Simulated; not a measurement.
## Notes on Cs2Pt3SeS3

```xyz
9
Lattice="-5.4375 -0.0497 3.1887 5.3503 -0.0355 3.0405 -0.0347 6.6363 3.0239" Properties=species:S:1:pos:R:3 pbc="T T T"
Pt    0.0070    6.3933    3.0982
S    -3.4898    1.5660    3.2925
S     3.4516    5.0284    6.2554
S    -3.6907    5.1790    6.2106
Se    3.3582    1.4129    2.9545
Pt   -2.8781    0.0275    4.6259
Pt   -2.8194    6.5214    4.6530
Cs    0.0536    4.4559    6.1343
Cs   -0.0901    2.1369    3.0484
```

Method: RPBE, no spin polarisation; PAW, plane waves to 420 eV, 4×4×3 (shifted by 0, 0.5, 0.5 steps) mesh, fermi-dirac occupations (width 0.0272 eV), atoms fixed.

- Formation energy: -0.35 eV an atom against the elements' usual phases (free molecules for gases, crystals otherwise, with no correction for O₂ or N₂), so it is bound against them; other compounds may still compete. Relaxing would lower it.
- Electronic structure: The gap on the k mesh is 1.10 eV; the mesh may miss the band edges, so the true gap of this level can be smaller.
- Stress: The pressure is 14.8 GPa (compression positive), so with the atoms held at these fractions the cell would first expand; the forces are large, so a full relaxation may end otherwise. The principal stresses 10.2, 14.3, 20.0 GPa differ, so its shape would change too.
- Contacts: Se–Pt at 2.17 Å: least valence density 1.03 e/Å³ and ELF 0.54 there. Cs–S at 3.44 Å: least valence density 0.09 e/Å³ and ELF 0.06 there, a closed-shell (ionic or weak) contact. Cs–Se at 3.52 Å: least valence density 0.08 e/Å³ and ELF 0.06 there, a closed-shell (ionic or weak) contact. Pt–S at 2.10 Å is left out, since its least density falls inside a PAW sphere. Both are smooth PAW fields, read partly inside the augmentation spheres.

Origin: a cell with a point defect, so it need not be a known compound. Caveats: an odd or shifted mesh can miss the band edges, so this level's true gap may be smaller; no spin-orbit coupling, which can shift this gap by tenths of an eV; atoms or cell far from equilibrium; forces of this functional can be a tenth off on these datasets.

Timing: the run behind this (9 atoms in its input) took 50 s on 2 threads of Arm Neoverse N1. Launch command: `dft run input.yaml --threads 2 --pin off --max-ram 2560MiB --backend cpu --events-out ev --progress --plain --runs-dir out`. The host was shared, so the time is rough. The program was a development build.
